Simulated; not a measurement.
# Course of a relaxation: Zn2CdSe

Recipe of this trial structure of Zn2CdSe: random cell by space group and Wyckoff sites (P6/mmm, No. 191). Its size is a rough estimate.

```
Zn Cd Se
1.0
     3.94182    0.00000    0.00000
    -1.97091    3.41372    0.00000
     0.00000    0.00000    7.05342
Zn Cd Se
2 1 1
Direct
  0.00000 0.00000 0.24754
  0.00000 0.00000 0.75246
  0.00000 0.00000 0.00000
  0.00000 0.00000 0.50000
```

Method: DFT PBE, scalar-relativistic, plane waves, PAW. Cutoff 420 eV, Gaussian smearing, Γ-centred meshes. Cell and atoms relax first on a coarse mesh and then on a finer one. In between, the cell is made exact in the group found at 0.06 Å. In metals the finer mesh still leaves noise of several meV/atom or more. The steps can't lower the symmetry of their start. No spin polarisation.

Steps on the 6×6×4 mesh (4 atoms, 29 steps). The free energy counts from the last step; some steps are skipped; the plane-wave basis is renewed at times, which shifts energy and pressure.

```tsv
step	ΔF (meV/atom)	V (Å³/atom)	P (GPa)	largest force component (eV/Å)
1	4865.6	23.73	88.12	11.301
4	1243.3	27.26	27.50	0.679
7	367.5	30.41	1.84	0.010
10	320.7	23.69	0.01	0.197
13	319.2	22.33	0.31	0.139
17	218.8	23.09	4.78	0.052
20	56.0	20.15	2.41	0.269
23	6.8	20.17	0.07	0.022
26	1.0	20.16	0.52	0.012
29	0.0	20.43	-0.06	0.012
```

The relaxed structure, after a last relaxation on the converged mesh:

```
CELL_PARAMETERS angstrom
2.87912 0.00000 0.00000
-1.43956 2.49339 0.00000
0.00000 0.00000 11.48378
ATOMIC_POSITIONS crystal
Zn 0.00000 0.00000 0.26170
Zn 0.00000 0.00000 0.73830
Cd 0.00000 0.00000 0.00000
Se 0.00000 0.00000 0.50000
```

The symmetry stays P6/mmm (No. 191). The volume per atom shrinks by 13.1 %, from 23.7 to 20.6 Å³. The shortest distance goes from 1.75 Å (Zn–Cd) to 2.74 Å (Zn–Se). The ratio c/a of the conventional cell changes by a factor of 2.23. The energy falls by about 4.8 eV/atom (the start's value is from the coarse mesh). Zn is surrounded by 1 Se at 2.74 Å, 6 Zn at 2.88 Å and 1 Cd at 3.01 Å; Cd is surrounded by 6 Cd at 2.88 Å and 2 Zn at 3.01 Å; around Se lie 2 Zn at 2.74 Å and 6 Se at 2.88 Å.

For Zn2CdSe, the volume per atom is 20.61 Å³ and the density is 6.49 g/cm³. The energy over the elements is +0.18 eV/atom. The gap on the 18×18×4 mesh of the 4-atom cell is 0 eV (a metal).

Formation energies are uncorrected and refer to the elements' standard structures at the same level.

The last run used Gaussian smearing of 0.10 eV. The reference form of Se is held partly by dispersion forces, which this level lacks. Symmetry constrained the relaxation, so the result can be a saddle point. In all, the 3 runs took 4.5 min on 1 thread of Arm Neoverse V1, on a shared host. Another cell of Zn2CdSe relaxed alike, in P-6m2, lies 240 meV/atom lower, so this cell isn't the stable form at this level.
